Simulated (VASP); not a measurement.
## Si2HC2: relaxation of the atoms with LDA

Si2HC2, a slab with vacuum:

```
C Si H
1.0
     3.08000    0.00000    0.00000
    -1.54000    2.66736    0.00000
     0.00000    0.00000   23.79000
C Si H
4 4 2
Direct
  0.00000 0.00000 0.31946
  0.33333 0.66667 0.42539
  0.66667 0.33333 0.53132
  0.33333 0.66667 0.63724
  0.33333 0.66667 0.34594
  0.66667 0.33333 0.45187
  0.33333 0.66667 0.55780
  0.00000 0.00000 0.66372
  0.00000 0.00000 0.72678
  0.00000 0.00000 0.27322
```

```
Program                : VASP 6.6.1
Task                   : relaxation of the atoms
Functional             : LDA
Potentials or basis    : VASP PAW LDA potentials, release 64 (C, Si, H)
Cutoff                 : 450 eV
k mesh                 : 8 × 8 × 1
Occupations            : gaussian, width 0.05 eV
Spin                   : no spin polarisation
Further INCAR settings : ALGO = Normal; EDIFF = 1e-07; IBRION = 2; EDIFFG = -0.005; NSW = 40
```

| Quantity | Value |
| --- | --- |
| Energy gained by relaxing | 3.3 meV/atom |
| Ionic steps | 19 |
| Largest force after relaxing | 0.004 eV/Å |
| Band gap on the k mesh | 2.48 eV, indirect (least direct gap 3.67 eV) |

Forces in eV/Å, atoms in the order of the input:
```
C    0.000  0.000  0.001
C    0.000  0.000 -0.002
C    0.000  0.000 -0.001
C    0.000  0.000  0.001
Si   0.000  0.000  0.001
Si   0.000  0.000  0.004
Si   0.000  0.000  0.000
Si   0.000  0.000 -0.001
H    0.000  0.000 -0.001
H    0.000  0.000 -0.001
```

The path:
| step | energy change (eV) | largest force (eV/Å) | pressure (GPa) |
| --- | --- | --- | --- |
| 1 | 0.0000 | 1.1187 | -1.81 |
| 2 | 0.0317 | 1.7231 | -1.92 |
| 3 | -0.0170 | 0.3976 | -1.87 |
| 4 | -0.0226 | 0.1686 | -1.69 |
| 5 | -0.0227 | 0.1851 | -1.66 |
| 6 | -0.0257 | 0.1366 | -1.51 |
| 7 | -0.0257 | 0.1718 | -1.49 |
| 8 | -0.0288 | 0.1208 | -1.35 |
| 9 | -0.0302 | 0.1976 | -1.18 |
| 10 | -0.0322 | 0.1210 | -1.04 |
| 11 | -0.0323 | 0.1507 | -1.01 |
| 12 | -0.0331 | 0.0781 | -0.97 |
| 13 | -0.0331 | 0.0664 | -0.98 |
| 14 | -0.0332 | 0.0561 | -0.94 |
| 15 | -0.0332 | 0.0356 | -0.95 |
| 16 | -0.0333 | 0.0247 | -0.94 |
| 17 | -0.0334 | 0.0171 | -0.93 |
| 18 | -0.0334 | 0.0087 | -0.92 |
| 19 | -0.0334 | 0.0039 | -0.93 |

Final structure:
```
C Si H
1.0
     3.08000    0.00000    0.00000
    -1.54000    2.66736    0.00000
     0.00000    0.00000   23.79000
C Si H
4 4 2
Direct
  0.00000 0.00000 0.32224
  0.33333 0.66667 0.42564
  0.66667 0.33333 0.53111
  0.33333 0.66667 0.63604
  0.33333 0.66667 0.34671
  0.66667 0.33333 0.45192
  0.33333 0.66667 0.55706
  0.00000 0.00000 0.66161
  0.00000 0.00000 0.72485
  0.00000 0.00000 0.27555
```

Levels at points of the mesh, in eV from the valence-band top:
```csv
k point,band 15,band 16,band 17,band 18,band 19,band 20
"(0.00, 0.00, 0.00)",-0.33,0.00,0.00,3.67,5.02,5.21
"(0.50, 0.00, 0.00)",-1.83,-1.69,-1.22,2.48,2.60,4.24
```

It took 6.5 min on 1 thread of Intel(R) Xeon(R) 6975P-C (Granite Rapids) (shared host), peak memory 0.24 GiB.

Caveat: the cutoff is under 1.25 times the usual one of these potentials, so pressure, stress and relaxed cells hold a basis-set (Pulay) error.
